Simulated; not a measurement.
Is this GaN structure a true minimum?

It was reached by relaxing an invented guess, and it needn't be the stable form of this composition.

These are results of DFT PBE, scalar-relativistic, plane waves, PAW, not measurements. Plane waves to 420 eV, a k mesh through Γ of 6×6×8 on the computed 8-atom cell and Gaussian smearing (0.02 eV); no spin polarisation.

The cell below (8 atoms, space group P4_2/mnm (No. 136)) is relaxed within its symmetry.

```yaml
crystal:
  lattice:
    - [5.53494, 0.00000, 0.00000]
    - [0.00000, 5.53494, 0.00000]
    - [0.00000, 0.00000, 3.21414]
  atoms:
    - { symbol: Ga, position: [0.67940, 0.67940, 0.00000] }
    - { symbol: Ga, position: [0.17940, 0.82060, 0.50000] }
    - { symbol: Ga, position: [0.82060, 0.17940, 0.50000] }
    - { symbol: Ga, position: [0.32060, 0.32060, 0.00000] }
    - { symbol: N, position: [0.81780, 0.81780, 0.50000] }
    - { symbol: N, position: [0.18220, 0.18220, 0.50000] }
    - { symbol: N, position: [0.68220, 0.31780, 0.00000] }
    - { symbol: N, position: [0.31780, 0.68220, 0.00000] }
```

For the test it was strained at random (σ = 1.5 % a component), the atoms were moved at random (σ = 0.15 Å), and all was relaxed again on a coarse 4×4×4 mesh (in the run’s order of axes) with 0.10 eV smearing, with no symmetry imposed.

Task: What happens?

Result: It returns, within 1 meV/atom of the unmoved cell on that mesh and with the same symmetry when read at 0.1 Å. So it is stable against the distortions that fit this cell and that this random move excites. Modes that don't fit the cell aren't tested.

Wall-clock times with 8 atoms in the input, where recorded: PBE single point, 4.6 s; PBE cell relaxation (2 runs), 61 s to 1.9 min each. They ran on one thread of Arm Neoverse V1. Launch command: `dft run input.yaml --threads 1 --pin off --max-ram 2560MiB --backend cpu --events-out ev --progress --plain --runs-dir out`. This isn't a like-for-like benchmark. The hosts were shared, and the program was a development build.
